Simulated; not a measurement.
An input:

```yaml
crystal:
  lattice:
    - [2.6375440887, 0.0, 0.0]
    - [-1.3187720444, 2.2841801845, 0.0]
    - [0.0, 0.0, 9.8877509484]
  atoms:
    - { symbol: P, position: [1.0, 0.0, 0.0] }
    - { symbol: P, position: [1.0, 0.0, 0.5] }
    - { symbol: P, position: [0.3333333333, 0.6666666667, 0.25] }
    - { symbol: P, position: [0.6666666667, 0.3333333333, 0.75] }
hamiltonian:
  xc: revpbe
  pseudopotentials:
    kind: paw
    paw:
      P: "pseudopotentials/P.paw"
basis:
  ecutwfc: 420
  fft_grid_basis: typed
kpoints:
  mp_grid: { grid: [15, 15, 4], shift: [0, 0, 0] }
magnetization:
  spin_polarized: false
scf:
  occupations: { method: fermi_dirac, width: 0.1 }
  lower_state_search: "off"
output:
  stress: true
```

and its output:

```
Engine: dft, aarch64-unknown-linux-gnu
Pseudopotentials: kind: paw
Pseudopotential: P, paw, valence charge 5, recommended cutoff 420 eV (normal) 
Functional definition: revPBE
  parameter kappa = 1.245
  parameter beta = 0.06672455060314922
  exchange = pbe_x(kappa = kappa, mu = beta*pi^2/3)
  correlation = pbe_c(beta = beta)
Crystal: 4 atoms, lattice volume = 59.570 Å³
Basis set: ecut = 420 eV, 1179 PW (Γ)
Bands: 14, of which v1, the nominal top of the filled ones, is band 10 counted from 1 (9 counted from 0)
Symmetry: 24 space group operations
Space group: P63/mmc (ITA 194), of the structure as read, at distance tolerance 3.9e-5 Å
k-points: 81 of 900
Non-local potential: P, projectors of the file, l = 0: 2, l = 1: 2, l = 2: 2
PAW form: soft (Blöchl's): semilocal exchange-correlation on the pseudo side does not see the compensation charge
PAW frozen core: P, regenerated for the run's functional, and the local potential with it (the file was generated under x = pbe(κ = 0.804, μ = 0.2195149727645171), c = pbe(β = 0.06672455060314922))
PAW one-centre angular grid: P, 110 points (default); XC on 64 Gauss nodes
Initial density: superposition of atomic densities (neutral atoms: chi_scale 0, normalization atom), corrected by the library's trained network
Initial wavefunctions: pseudopotential atomic-orbital guess
Functional: x = revpbe(κ = 1.245, μ = 0.2195149727645171), c = pbe(β = 0.06672455060314922)
SCF iter   1: F=—  HF=-3028.635218 eV  |F-HF|=—  |Δ(HF+E_count)|=         —  Δρ=3.32e-3  dr2=5.43e-3  ethr=1.77e-3  ⟨swp⟩=7.0  Hψ=16665  notcnv=0  defer=6
automatic band count: the SCF goes on with 18 bands, as 14 were too few: the levels above may hold too much charge
SCF iter   2: F=—  HF=-3028.634524 eV  |F-HF|=—  |Δ(HF+E_count)|=   6.94e-4  Δρ=1.93e-3  dr2=2.14e-3  ethr=2.72e-5  ⟨swp⟩=1.9  Hψ=2393  notcnv=0  defer=1
SCF iter   3: F=—  HF=-3028.634326 eV  |F-HF|=—  |Δ(HF+E_count)|=   1.98e-4  Δρ=1.74e-4  dr2=1.80e-5  ethr=1.07e-5  ⟨swp⟩=2.4  Hψ=2241  notcnv=0  defer=1
SCF iter   4: F=—  HF=-3028.634319 eV  |F-HF|=—  |Δ(HF+E_count)|=   6.98e-6  Δρ=3.50e-5  dr2=3.79e-7  ethr=9.02e-8  ⟨swp⟩=2.1  Hψ=2212  notcnv=0  defer=1
iter 5 did not close the SCF: its close was put off for the readings that it lacked (scf_convergence_deferred on its scf_iter line)
SCF iter   5: F=-3028.634319 eV  HF=-3028.634319 eV  |F-HF|=3.63e-9  |Δ(HF+E_count)|=   7.48e-8  Δρ=5.18e-6  dr2=1.27e-8  ethr=1.90e-9  ⟨swp⟩=2.6  Hψ=2303  notcnv=0  defer=1
SCF iter   6: F=-3028.634319 eV  HF=-3028.634319 eV  |F-HF|=7.87e-11  |Δ(HF+E_count)|=  1.94e-10  Δρ=6.78e-7  dr2=2.28e-10  ethr=6.37e-11  ⟨swp⟩=1.5  Hψ=4047  notcnv=0
SCF 1 converged in 6 iterations: F = -3028.634319 eV  dr2 = 2.28e-10
SCF converged after 6 iterations
Free energy (F): -3028.634319 eV
Harris-Foulkes:  -3028.634319 eV  (|F-HF|=7.87e-11)
Internal energy: -3028.561993 eV  (E = F + TS)
E sigma→0 (E₀):  -3028.598156 eV
Entropy (-TS):   -0.072326 eV (-18.081 meV/atom)
Fermi energy:    10.803011 eV
--- Per-component energies (eV) ---
  E_band       = 88.439608
  E_kinetic    = 275.663971
  E_local      = -77.945101  (includes V_loc(G=0)·N_el)
  E_nonlocal   = 131.992486
  E_hartree    = 14.087228
  E_xc         = -244.074012
  E_vxc        = -240.991921  (∫ρ·V_xc dr)
  E_paw        = -2285.581121  (= ΣΔE_a)
  E_vpaw       = -28.454264  (= ΣTr[D̂ρ^β])
  E_aug_tail   = 0.000015  (compensation charges beyond the density's cutoff)
  E_ewald      = -842.611735
  E_core_change = -0.093725  (= ΣΔE_core)
  E_smearing   = -0.072326  (= −TS)
  E_closure    = 0.000000  (closes the sum)
  Σ components = -3028.634319   (vs F -3028.634319, Δ=0.00e0)
--- Stress (GPa, compression-positive) ---
       -0.297738       0.000000       0.000000
        0.000000      -0.297738       0.000000
        0.000000       0.000000      -0.077489
  P = ⅓ Tr σ = -0.2243 GPa (-2.243 kbar)
```

Launched by

```sh
dft run input.yaml --threads 2 --pin off --max-ram 5120MiB --backend cpu --events-out ev --progress --plain --runs-dir out
```

On 2 threads of Arm Neoverse V1 (shared host) this took about 2.8 s of wall time and 5.3 s of CPU time.
